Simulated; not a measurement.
## PdPt3S8 (P-3m1) at 2 levels of theory

One geometry, relaxed with PBE; plane waves with PAW potentials, scalar-relativistic. No spin polarisation. Gaps are the least over mesh and band path; pressure is positive in compression.

```xyz
12
Lattice="7.1444 0.0000 0.0000 -3.5722 6.1872 0.0000 0.0000 0.0000 6.4599" Properties=species:S:1:pos:R:3 pbc="T T T"
Pd    0.0000    0.0000    0.0000
Pt   -1.7861    3.0936    0.0000
Pt    1.7861    3.0936    0.0000
Pt    3.5722    0.0000    0.0000
S     0.0000    4.1248    5.2294
S     1.7910    1.0340    5.2294
S     3.5722    4.1192    5.2294
S     5.3534    1.0340    5.2294
S    -1.7812    5.1532    1.2305
S     0.0000    2.0680    1.2305
S     1.7812    5.1532    1.2305
S     3.5722    2.0624    1.2306
```

| level | cutoff (eV) | k mesh | gap (eV) | pressure (GPa) |
| --- | --- | --- | --- | --- |
| PBE | 420 | 6×6×4 | 1.08 | 0.0 |

Question: What comes out on the same cell with r2SCAN?

Answer:
| level | cutoff (eV) | k mesh | gap (eV) | pressure (GPa) |
| --- | --- | --- | --- | --- |
| r2SCAN | 500 | 6×6×4 | 1.23 | -1.9 |

Spin-orbit coupling matters for the bands of heavy elements and is left out. The cell holds layers, chains or molecules and no dispersion correction was added, so their binding is poorly described.

The cell was found from a structure generator's guess, not taken from experiment.

Wall times with 12 atoms in the input, where recorded: PBE cell relaxation, 78 s; PBE single point, 3.7 min; r2SCAN single point, 6.2 min. They ran on one thread of Arm Neoverse V2. Launch command: `dft run input.yaml --threads 1 --pin off --max-ram 2560MiB --backend cpu --events-out ev --progress --plain --runs-dir out`. This isn't a like-for-like benchmark. The hosts were shared, so the times are rough. The program was a development build.
